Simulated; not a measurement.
# Al3GaN4: further runs on a relaxed guess

The task, for Al3GaN4: repeat the electronic structure at other levels of theory.

Computed with an electronic-structure code (DFT PBE, scalar-relativistic, plane waves, PAW, unless a step names another level, unless a step's input says otherwise).

1 further run of the same task is left out (set aside as unsound or not needed). Runs told in other sessions of the task aren't counted.

## 1. Starting point

The structure is tetragonal, space group P-4m2 (No. 115). The conventional cell has a = 3.142 Å, b = 3.142 Å, c = 8.860 Å, α = 90.00°, β = 90.00°, γ = 90.00°. Around Al (site symmetry 2mm) lie 4 N at 1.90 to 1.91 Å. Al (site symmetry -4m2) is surrounded by 4 N at 1.91 Å. Around Ga (site symmetry -4m2) lie 4 N at 1.96 Å. N (site symmetry 2mm) has 2 Al at 1.90 Å and 2 Ga at 1.96 Å in its first shell of neighbours. Around N (site symmetry 2mm) lie 4 Al at 1.91 Å.

Coordinates:

```
Al Ga N
1.0
     3.14201    0.00000    0.00000
     0.00000    3.14201    0.00000
     0.00000    0.00000    8.85999
Al Ga N
3 1 4
Direct
  0.50000 0.50000 0.25417
  0.00000 0.00000 0.50000
  0.50000 0.50000 0.74583
  0.00000 0.00000 0.00000
  0.50000 0.00000 0.13279
  0.00000 0.50000 0.37697
  0.50000 0.00000 0.62303
  0.00000 0.50000 0.86721
```

The cell was relaxed beforehand at this level, from a generated guess; it needn't be the stable form of this composition. At a tolerance of 0.02 Å it has space group P-4m2 (No. 115); it has 10.93 Å³/atom, an uncorrected energy of -1.12 eV/atom over the elements and, on its mesh, gap 3.21 eV.

## 2. The same geometry with r2SCAN

Contents of input.yaml:

```yaml
crystal:
  lattice:
    - [3.142012, 0.0, 0.0]
    - [0.0, 3.142012, 0.0]
    - [0.0, 0.0, 8.8599901]
  atoms:
    - { symbol: Al, position: [0.5, 0.5, 0.254172] }
    - { symbol: Al, position: [0.0, 0.0, 0.5] }
    - { symbol: Al, position: [0.5, 0.5, 0.745828] }
    - { symbol: Ga, position: [0.0, 0.0, 0.0] }
    - { symbol: "N", position: [0.5, 0.0, 0.132789] }
    - { symbol: "N", position: [0.0, 0.5, 0.376974] }
    - { symbol: "N", position: [0.5, 0.0, 0.623026] }
    - { symbol: "N", position: [0.0, 0.5, 0.867211] }
basis:
  ecutwfc: 500
kpoints:
  mp_grid: { grid: [8, 8, 4] }
  band_path:
    path:
      - [[0.0, 0.0, 0.0], [0.0, 0.5, 0.0], [0.5, 0.5, 0.0], [0.0, 0.0, 0.0], [0.0, 0.0, 0.5], [0.0, 0.5, 0.5], [0.5, 0.5, 0.5], [0.0, 0.0, 0.5]]
      - [[0.0, 0.5, 0.0], [0.0, 0.5, 0.5]]
      - [[0.5, 0.5, 0.0], [0.5, 0.5, 0.5]]
    npoints: 14
hamiltonian:
  xc: r2scan
scf:
  occupations: { method: gaussian, width: 0.02 }
  n_extra_bands: 20
output:
  forces: true
  stress: true
  eigenvalues: true
  populations: true
  dos: { projected: true, de: 0.02, nscf_kmesh: { grid: [12, 12, 6] } }
  bader: true
```

Started as:

```console
$ dft run input.yaml --threads 4 --pin off --max-ram 8192MiB --backend cpu --events-out ev --progress --plain --runs-dir out
```

Output:

```text
Warning: RAYON_NUM_THREADS=4 ignored (pool sized by the plan → 4); use --threads N
scf.n_extra_bands = 20 over 21 filled bands (N_el = 42.0): the run solves 41 bands
Engine: dft, x86_64-unknown-linux-gnu
Pseudopotentials: kind: paw
Pseudopotential: Al, paw, valence charge 3, recommended cutoff 500 eV (meta_gga), Al.paw
Pseudopotential: Ga, paw, valence charge 13, recommended cutoff 500 eV (meta_gga), Ga.paw
Pseudopotential: N, paw, valence charge 5, recommended cutoff 500 eV (meta_gga), N.paw
Functional definition: r2SCAN
  parameter k0 = 0.174
  parameter k1 = 0.065
  parameter a1 = 4.9479
  exchange = r2scan_x(k0 = k0, k1 = k1, a1 = a1)
  correlation = r2scan_c
Crystal: 8 atoms, lattice volume = 87.468 Å³
Basis set: ecut = 500 eV, 2213 PW (Γ), exchange–correlation on 96×96×288 points (64 copies of the dense FFT grid, shifted against one another)
Bands: 41, of which v1, the nominal top of the filled ones, is band 21 counted from 1 (20 counted from 0)
Symmetry: 8 space group operations
Space group: P-4m2 (ITA 115), of the structure as read, at distance tolerance 4.4e-5 Å
k-points: 45 of 256 (time reversal used)
Non-local potential: Al, projectors of the file, l = 0: 2, l = 1: 2, l = 2: 1
Non-local potential: Ga, projectors of the file, l = 0: 2, l = 1: 2, l = 2: 3, l = 3: 1
Non-local potential: N, projectors of the file, l = 0: 2, l = 1: 2, l = 2: 1
PAW form: soft (Blöchl's): semilocal exchange-correlation on the pseudo side does not see the compensation charge
PAW frozen core: Al, regenerated for the run's functional (the file was generated under x = pbe(κ = 0.804, μ = 0.2195149727645171), c = pbe(β = 0.06672455060314922))
PAW frozen core: Ga, regenerated for the run's functional (the file was generated under x = pbe(κ = 0.804, μ = 0.2195149727645171), c = pbe(β = 0.06672455060314922))
PAW frozen core: N, regenerated for the run's functional (the file was generated under x = pbe(κ = 0.804, μ = 0.2195149727645171), c = pbe(β = 0.06672455060314922))
PAW one-centre angular grid: Al, 302 points (default); XC on 160 Gauss nodes
PAW one-centre angular grid: Ga, 590 points (default); XC on 160 Gauss nodes
PAW one-centre angular grid: N, 302 points (default); XC on 160 Gauss nodes
Initial density: superposition of atomic densities (neutral atoms: chi_scale 0, normalization atom), corrected by the library's trained network
Initial wavefunctions: pseudopotential atomic-orbital guess
Functional: x = r2scan, c = r2scan; τ floored in thin density (d = 2e-4 eV/Å³)
SCF iter   1: F=—  HF=-6961.407496 eV  |F-HF|=—  |Δ(HF+E_count)|=         —  Δρ=8.50e-3  dr2=5.29e-2  dr2_τ=5.23e-1  ethr=1.77e-3  ⟨swp⟩=5.5  Hψ=8672  notcnv=0  defer=218
preconditioner: auto → Resta (q_TF=auto, 2.414 Å⁻¹)  ε∞=2.8  [insulator: Δε(μ)=3.722 eV  Ē_g=19.144 eV  σ=0.020 eV  W_gap=1.00  n_scr=18 (ndim 8)  ℏωp=25.7 eV  f_vac=0.000  D(μ)=0.00/eV (n_scr^D=0)  ε∞_Penn≈2.8]
SCF iter   2: F=—  HF=-6961.639770 eV  |F-HF|=—  |Δ(HF+E_count)|=   2.32e-1  Δρ=5.01e-3  dr2=1.66e-2  dr2_τ=3.81e-4  ethr=1.26e-4  ⟨swp⟩=2.8  Hψ=3512  notcnv=0  defer=673
SCF iter   3: F=—  HF=-6961.638126 eV  |F-HF|=—  |Δ(HF+E_count)|=   1.64e-3  Δρ=2.47e-3  dr2=2.45e-3  dr2_τ=2.23e-4  ethr=3.96e-5  ⟨swp⟩=2.0  Hψ=2170  notcnv=0  defer=673
SCF iter   4: F=—  HF=-6961.637379 eV  |F-HF|=—  |Δ(HF+E_count)|=   7.47e-4  Δρ=3.80e-4  dr2=9.81e-5  dr2_τ=4.53e-5  ethr=5.83e-6  ⟨swp⟩=2.0  Hψ=2315  notcnv=0  defer=673
SCF iter   5: F=—  HF=-6961.637384 eV  |F-HF|=—  |Δ(HF+E_count)|=   5.21e-6  Δρ=1.26e-4  dr2=1.04e-5  dr2_τ=9.44e-7  ethr=2.34e-7  ⟨swp⟩=3.0  Hψ=2317  notcnv=0  defer=673
SCF iter   6: F=—  HF=-6961.637388 eV  |F-HF|=—  |Δ(HF+E_count)|=   4.43e-6  Δρ=5.28e-5  dr2=2.18e-6  dr2_τ=4.24e-7  ethr=2.47e-8  ⟨swp⟩=2.0  Hψ=2013  notcnv=0  defer=673
SCF iter   7: F=-6961.637388 eV  HF=-6961.637388 eV  |F-HF|=1.67e-8  |Δ(HF+E_count)|=   3.69e-7  Δρ=9.89e-6  dr2=5.28e-8  dr2_τ=3.72e-9  ethr=2.38e-10  ⟨swp⟩=9.8  Hψ=11652  notcnv=0
SCF 1 converged in 7 iterations: F = -6961.637388 eV  dr2 = 5.28e-8
NSCF: frozen V_eff on 129 k-points
NSCF: frozen V_eff on 112 k-points
SCF converged after 7 iterations
Free energy (F): -6961.637388 eV
Harris-Foulkes:  -6961.637388 eV  (|F-HF|=1.67e-8)
Internal energy: -6961.637388 eV  (E = F + TS)
E sigma→0 (E₀):  -6961.637388 eV
Fermi energy:    9.093557 eV
--- Per-component energies (eV) ---
  E_band       = -4.650524
  E_kinetic    = 723.939701
  E_local      = -3527.305893  (includes V_loc(G=0)·N_el)
  E_nonlocal   = 638.472580
  E_hartree    = 1577.318101
  E_xc         = -416.810241
  E_vxc        = -499.070156  (∫ρ·V_xc dr)
  E_paw        = -3944.125395  (= ΣΔE_a)
  E_vpaw       = -522.324495  (= ΣTr[D̂ρ^β])
  E_aug_tail   = 0.000021  (compensation charges beyond the density's cutoff)
  E_vtau       = 26.996127  (kinetic-family band-sum trace: ∫τ·v_τ [+ j·A + Jᵃ·Aᵃ] dr)
  E_ewald      = -2012.174609
  E_core_change = -0.951652  (= ΣΔE_core)
  E_smearing   = -0.000000  (= −TS)
  E_closure    = -0.000000  (closes the sum)
  Σ components = -6961.637388   (vs F -6961.637388, Δ=0.00e0)
--- Forces (eV/Å), atoms counted from 1 ---
  atom   1  Al     0.00000000     0.00000000    -0.02390220
  atom   2  Al     0.00000000     0.00000000     0.00000000
  atom   3  Al     0.00000000     0.00000000     0.02390220
  atom   4  Ga     0.00000000     0.00000000     0.00000000
  atom   5  N      0.00000000     0.00000000    -0.08567232
  atom   6  N      0.00000000     0.00000000     0.00178948
  atom   7  N     -0.00000000     0.00000000    -0.00178948
  atom   8  N      0.00000000     0.00000000     0.08567232
  max |Σ_I F_I| component: 6.94e-17 eV/Å
--- Stress (GPa, compression-positive) ---
       -5.029503       0.000000       0.000000
        0.000000      -5.029503       0.000000
        0.000000       0.000000      -4.963479
  P = ⅓ Tr σ = -5.0075 GPa (-50.075 kbar)
--- Band table (eV; the first three rows and the last of 45) ---
  k-point 0: bands = ["-8.7111", "-7.9222", "-7.6208", "-6.6955", "-6.0365", "-6.0365", "-5.9556", "-5.8359", "-5.2348", "1.9170", "3.8103", "4.3972", "5.0792", "5.0792", "5.8697", "5.8697", "6.1207", "6.1207", "7.0815", "7.2091", "7.2091", "10.9779", "11.1320", "13.2892", "13.4115", "15.7216", "17.0320", "17.5595", "19.0632", "19.5517", "19.5517", "19.6639", "19.8626", "21.1819", "21.1819", "21.5002", "21.7322", "21.7322", "23.3237", "23.3237", "25.2960"]
  k-point 1: bands = ["-8.6435", "-8.1508", "-7.4613", "-6.6456", "-6.0365", "-6.0365", "-5.9516", "-5.8359", "-5.2973", "2.0553", "3.3027", "5.0089", "5.1393", "5.1393", "5.6206", "5.6206", "6.3824", "6.3824", "6.7284", "7.1346", "7.1346", "11.2564", "11.4375", "12.7209", "13.2257", "15.8728", "16.7634", "17.9370", "19.3124", "19.6202", "19.6202", "19.6633", "20.3427", "20.8664", "20.8664", "21.2682", "22.1259", "22.1259", "23.1686", "23.1686", "24.1614"]
  k-point 2: bands = ["-8.4815", "-8.4063", "-7.3735", "-6.5866", "-6.0366", "-6.0366", "-5.9457", "-5.8359", "-5.3667", "2.2750", "2.9011", "5.2654", "5.2654", "5.3983", "5.3983", "5.7068", "6.1155", "6.5873", "6.5873", "7.0242", "7.0242", "11.7661", "11.9805", "11.9985", "12.7433", "16.0918", "16.4468", "18.7180", "18.7436", "19.7058", "19.7058", "19.9952", "20.6423", "20.6423", "20.9092", "21.8856", "22.1044", "22.5508", "22.5508", "22.8737", "22.8737"]
  k-point 44: bands = ["-7.3016", "-7.3016", "-6.0990", "-6.0990", "-6.0322", "-5.8776", "-5.8540", "-4.7127", "-4.7127", "1.7065", "2.3508", "2.3769", "2.7081", "4.4419", "4.4678", "4.4720", "4.5579", "4.5579", "4.7487", "4.7607", "4.7607", "12.1235", "12.1235", "12.4397", "12.4397", "15.2687", "17.3719", "17.4488", "17.5864", "20.1684", "20.8423", "20.8423", "20.8426", "21.0445", "21.1632", "21.9136", "21.9136", "23.2735", "23.6752", "23.8322", "23.9305"]
--- Löwdin populations: 8 sites ---
  site symbol       q [e]
     0     Al      1.8694
     1     Al      1.8868
     2     Al      1.8694
     3     Ga     12.2204
     4      N      5.9090
     5      N      6.0495
     6      N      6.0495
     7      N      5.9090
  spilling = 0.005642 (of n_electrons = 42.000000)
--- Bader charges: 8 sites ---
  site symbol  charge [e]  shift [e]
     0     Al      2.4748     0.0012
     1     Al      2.4727     0.0012
     2     Al      2.4749     0.0012
     3     Ga      1.6188     0.0117
     4      N     -2.0503     0.0052
     5      N     -2.4702     0.0012
     6      N     -2.4702     0.0012
     7      N     -2.0503     0.0052
  estimated error of the sums over rays = 4.3e-4 e
```

It took 31 s on 4 threads of AMD EPYC 9R45 (Zen 5), shared host; peak memory 0.83 GiB.

Site by site:

```csv
atom,Löwdin electrons,Bader charge (e),Bader volume (Å³)
Al1,1.87,+2.47,3.9
Al2,1.89,+2.47,3.9
Al3,1.87,+2.47,3.9
Ga4,12.22,+1.62,9.4
N5,5.91,-2.05,15.6
N6,6.05,-2.47,17.6
N7,6.05,-2.47,17.6
N8,5.91,-2.05,15.6
```

The Löwdin counts miss 0.24 of the 42 electrons, which the atomic orbitals do not span, so they are no charges.

bands.tsv at the labelled points (eV, zero at the valence-band top; the bands nearest the gap):

| point | band 18 | band 19 | band 20 | band 21 | band 22 | band 23 | band 24 | band 25 |
| --- | --- | --- | --- | --- | --- | --- | --- | --- |
| Γ | -1.09 | -0.13 | 0.00 | 0.00 | 3.77 | 3.92 | 6.08 | 6.20 |
| X | -0.79 | -0.72 | -0.60 | -0.37 | 6.38 | 7.39 | 8.10 | 8.48 |
| M | -2.09 | -2.07 | -2.06 | -2.06 | 3.81 | 3.81 | 6.65 | 6.65 |
| Γ | -1.09 | -0.13 | 0.00 | 0.00 | 3.77 | 3.92 | 6.08 | 6.20 |
| Z | -0.62 | -0.62 | -0.19 | -0.19 | 4.56 | 4.77 | 4.79 | 5.53 |
| R | -0.85 | -0.85 | -0.80 | -0.38 | 6.69 | 7.80 | 8.24 | 8.39 |
| A | -2.65 | -2.46 | -2.45 | -2.45 | 4.91 | 4.91 | 5.23 | 5.23 |
| Z | -0.62 | -0.62 | -0.19 | -0.19 | 4.56 | 4.77 | 4.79 | 5.53 |
| X | -0.79 | -0.72 | -0.60 | -0.37 | 6.38 | 7.39 | 8.10 | 8.48 |
| R | -0.85 | -0.85 | -0.80 | -0.38 | 6.69 | 7.80 | 8.24 | 8.39 |
| M | -2.09 | -2.07 | -2.06 | -2.06 | 3.81 | 3.81 | 6.65 | 6.65 |
| A | -2.65 | -2.46 | -2.45 | -2.45 | 4.91 | 4.91 | 5.23 | 5.23 |

Highest filled and lowest empty level along the path:

```
distance (1/Å)  highest filled (eV)  lowest empty (eV)
          0.00                 0.00               3.77
          0.29                -0.02               4.57
          0.57                -0.12               5.86
          0.86                -0.33               6.41
          1.14                -0.55               6.58
          1.43                -1.09               6.11
          1.71                -1.99               4.49
          2.00                -2.06               3.81
          2.40                -1.44               4.83
          2.81                -0.52               5.96
          3.21                -0.13               4.28
          3.46                -0.01               3.80
          3.57                -0.06               3.98
          3.67                -0.14               4.27
          3.77                -0.19               4.56
          4.05                -0.18               5.16
          4.34                -0.20               5.88
          4.63                -0.32               6.55
          4.91                -0.55               6.77
          5.20                -1.19               6.30
          5.48                -1.79               5.27
          5.77                -2.45               4.91
          6.17                -1.53               5.62
          6.58                -0.44               6.38
          6.98                -0.07               4.93
          7.21                -0.37               6.39
          7.31                -0.37               6.46
          7.41                -0.37               6.59
          7.51                -0.37               6.69
          7.59                -2.07               3.84
          7.69                -2.17               4.07
          7.79                -2.33               4.49
          7.89                -2.45               4.91
```

States per cell in windows of 1 eV, from dos.tsv and pdos.tsv (zero at the valence-band top):

```csv
from,to,total,Al 3s,Al 3p,Ga 4p,N 2s,N 2p
-6,-5,2.63,0.21,0.31,0.11,0.08,1.54
-5,-4,3.70,0.51,0.39,0.13,0.17,2.40
-4,-3,2.49,0.14,0.33,0.12,0.11,1.73
-3,-2,4.26,0.17,0.52,0.20,0.08,3.20
-2,-1,6.39,0.09,0.64,0.24,0.04,5.26
-1,0,4.33,0.02,0.19,0.13,0.01,3.86
0,1,0.01,0.00,0.00,0.00,0.00,0.01
1,2,0.00,0.00,0.00,0.00,0.00,0.00
2,3,0.00,0.00,0.00,0.00,0.00,0.00
3,4,0.01,0.00,0.00,0.00,0.00,0.00
4,5,0.57,0.02,0.23,0.06,0.12,0.05
5,6,1.47,0.04,0.52,0.17,0.27,0.24
6,7,3.10,0.08,1.04,0.36,0.46,0.62
7,8,2.58,0.14,0.84,0.35,0.34,0.49
8,9,1.66,0.07,0.36,0.14,0.10,0.37
```

Below -6 eV lie 18 or so more states.

## 3. Seeking the band edges over the whole zone (r2SCAN)

Contents of input.yaml:

```yaml
crystal:
  lattice:
    - [3.142012, 0.0, 0.0]
    - [0.0, 3.142012, 0.0]
    - [0.0, 0.0, 8.8599901]
  atoms:
    - { symbol: Al, position: [0.5, 0.5, 0.254172] }
    - { symbol: Al, position: [0.0, 0.0, 0.5] }
    - { symbol: Al, position: [0.5, 0.5, 0.745828] }
    - { symbol: Ga, position: [0.0, 0.0, 0.0] }
    - { symbol: "N", position: [0.5, 0.0, 0.132789] }
    - { symbol: "N", position: [0.0, 0.5, 0.376974] }
    - { symbol: "N", position: [0.5, 0.0, 0.623026] }
    - { symbol: "N", position: [0.0, 0.5, 0.867211] }
basis:
  ecutwfc: 500
kpoints:
  mp_grid: { grid: [8, 8, 4] }
  band_path: { path: [VBM, CBM], npoints: 2 }
hamiltonian:
  xc: r2scan
scf:
  occupations: { method: gaussian, width: 0.02 }
output:
  forces: false
  stress: false
  eigenvalues: true
checkpoint:
  read: start.run
  write: ck
  compress: false
  write_wavefunctions: false
  write_every: 100000
```

Started as:

```console
$ dft run input.yaml --threads 4 --pin off --max-ram 8192MiB --backend cpu --events-out ev --progress --plain --runs-dir out
```

Output, cut to the lines that bear on the results:

```text
Warning: RAYON_NUM_THREADS=4 ignored (pool sized by the plan → 4); use --threads N
[...]
[... 5 set-up lines as earlier in the session ...]
[...]
Crystal: 8 atoms, lattice volume = 87.468 Å³
Basis set: ecut = 500 eV, 2213 PW (Γ), exchange–correlation on 96×96×288 points (64 copies of the dense FFT grid, shifted against one another)
Bands: 29, of which v1, the nominal top of the filled ones, is band 21 counted from 1 (20 counted from 0)
[... 2 set-up lines as earlier in the session ...]
k-points: 45 of 256 (time reversal used)
[...]
SCF iter   1: F=—  HF=-6961.637388 eV  |F-HF|=—  |Δ(HF+E_count)|=         —  Δρ=9.94e-6  dr2=5.35e-8  dr2_τ=3.76e-9  ethr=4.25e-8  ⟨swp⟩=3.2  Hψ=10260  notcnv=0
[...]
SCF iter   2: F=-6961.637388 eV  HF=-6961.637388 eV  |F-HF|=9.13e-9  |Δ(HF+E_count)|=   6.79e-9  Δρ=5.75e-6  dr2=1.81e-8  dr2_τ=8.96e-10  ethr=1.27e-10  ⟨swp⟩=4.7  Hψ=3279  notcnv=0
[...]
NSCF: frozen V_eff on 40 k-points
NSCF: frozen V_eff on 40 k-points
NSCF: frozen V_eff on 40 k-points
NSCF: frozen V_eff on 40 k-points
NSCF: frozen V_eff on 29 k-points
NSCF: frozen V_eff on 10 k-points
NSCF: frozen V_eff on 27 k-points
NSCF: frozen V_eff on 10 k-points
NSCF: frozen V_eff on 22 k-points
NSCF: frozen V_eff on 10 k-points
NSCF: frozen V_eff on 13 k-points
NSCF: frozen V_eff on 4 k-points
NSCF: frozen V_eff on 6 k-points
NSCF: frozen V_eff on 5 k-points
NSCF: frozen V_eff on 3 k-points
SCF converged after 2 iterations
Free energy (F): -6961.637388 eV
[...]
E sigma→0 (E₀):  -6961.637388 eV
Fermi energy:    9.093536 eV
[...]
--- Band table (eV; the first three rows and the last of 45) ---
[... band rows left out ...]
[...]
```

It took 7 s on 4 threads of AMD EPYC 9R45 (Zen 5), shared host; peak memory 0.61 GiB.

start.run is the saved state of the run that this one goes on from.

## 4. Levels beside the edges (r2SCAN)

input.yaml: that of step 3 with these lines changed.

```diff
@@ -18,3 +18,2 @@
   mp_grid: { grid: [8, 8, 4] }
-  band_path: { path: [VBM, CBM], npoints: 2 }
 hamiltonian:
@@ -27,2 +26,35 @@
   eigenvalues: true
+  eigenstates:
+    kpoints:
+      - [0.0, 0.0, 0.0]
+      - [0.010001335, 0.0, 0.0]
+      - [-0.010001335, 0.0, 0.0]
+      - [0.0, 0.010001335, 0.0]
+      - [0.0, -0.010001335, 0.0]
+      - [0.0, 0.0, 0.028202224]
+      - [0.0, 0.0, -0.028202224]
+      - [0.007072012, 0.007072012, 0.0]
+      - [-0.007072012, -0.007072012, 0.0]
+      - [0.007072012, 0.0, 0.019941984]
+      - [-0.007072012, 0.0, -0.019941984]
+      - [0.0, 0.007072012, 0.019941984]
+      - [0.0, -0.007072012, -0.019941984]
+      - [0.005774273, 0.005774273, 0.016282562]
+      - [-0.005774273, -0.005774273, -0.016282562]
+      - [0.0, 0.0, 0.0]
+      - [0.010001335, 0.0, 0.0]
+      - [-0.010001335, 0.0, 0.0]
+      - [0.0, 0.010001335, 0.0]
+      - [0.0, -0.010001335, 0.0]
+      - [0.0, 0.0, 0.028202224]
+      - [0.0, 0.0, -0.028202224]
+      - [0.007072012, 0.007072012, 0.0]
+      - [-0.007072012, -0.007072012, 0.0]
+      - [0.007072012, 0.0, 0.019941984]
+      - [-0.007072012, 0.0, -0.019941984]
+      - [0.0, 0.007072012, 0.019941984]
+      - [0.0, -0.007072012, -0.019941984]
+      - [0.005774273, 0.005774273, 0.016282562]
+      - [-0.005774273, -0.005774273, -0.016282562]
+    e_range: [-5.268838, 5.268838]
 checkpoint:
```

Started as:

```console
$ dft run input.yaml --threads 4 --pin off --max-ram 8192MiB --backend cpu --events-out ev --progress --plain --runs-dir out
```

Output, cut to the lines that bear on the results:

```text
[...]
NSCF: frozen V_eff on 30 k-points
SCF converged after 2 iterations
Free energy (F): -6961.637388 eV
[...]
E sigma→0 (E₀):  -6961.637388 eV
Fermi energy:    9.093536 eV
[...]
--- Band table (eV; the first three rows and the last of 45) ---
  k-point 0: bands = ["-8.7112", "-7.9222", "-7.6208", "-6.6955", "-6.0366", "-6.0366", "-5.9557", "-5.8359", "-5.2348", "1.9170", "3.8103", "4.3972", "5.0792", "5.0792", "5.8697", "5.8697", "6.1207", "6.1207", "7.0815", "7.2091", "7.2091", "10.9779", "11.1320", "13.2892", "13.4115", [...]
[...]
```

Run time: 2.5 s. Hardware: 4 threads of AMD EPYC 9R45 (Zen 5), shared host; peak memory 0.61 GiB.

The search puts the valence top at k = (0.000, 0.000, 0.000) and the conduction bottom at (0.000, 0.000, 0.000), 3.77 eV apart.

Effective masses from the curvature, by central differences over 0.02 1/Å, in electron masses along Cartesian directions (n/a: flat, of the wrong sign, or not an extremum):

```
 carrier  band      x      y     z  [110]  [101]  [011]  [111]
    hole    21  19.60  19.60  1.49   1.13   2.77   2.77   1.23
    hole    20   0.24   0.24  1.49   0.30   0.42   0.42   0.42
electron    22   0.26   0.26  0.34   0.26   0.30   0.30   0.28
```

Spin-orbit coupling is left out. With atoms this heavy it can split or remix the bands at the edges, so these masses can change.

## 5. Comparison of the levels of theory

```csv
level,gap (eV),pressure (GPa),CPU time,against the first
PBE,3.21,0.0,86 s,× 1
r2SCAN,3.77,-5.0,2 min,× 1.4
```

All at the geometry relaxed with the first.

## 6. Outcome

| quantity | value |
| --- | --- |
| gap (r2SCAN) | 3.77 eV, direct on the path |
| Bader charges (r2SCAN) | Al +2.47, Ga +1.62, N -2.47 to -2.05 e |
| gap over the zone (r2SCAN) | 3.77 eV, direct |
| valence top, conduction bottom (fractional k) (r2SCAN) | (0.000, 0.000, 0.000), (0.000, 0.000, 0.000) |
| hole masses (r2SCAN) | 0.24 to 19.60 m0 along the directions sampled |
| electron masses (r2SCAN) | 0.26 to 0.34 m0 along the directions sampled |

The gap runs from 3.21 eV with PBE to 3.77 eV with r2SCAN. At this fixed cell r2SCAN gives -5.0 GPa, so it would relax to a smaller volume.
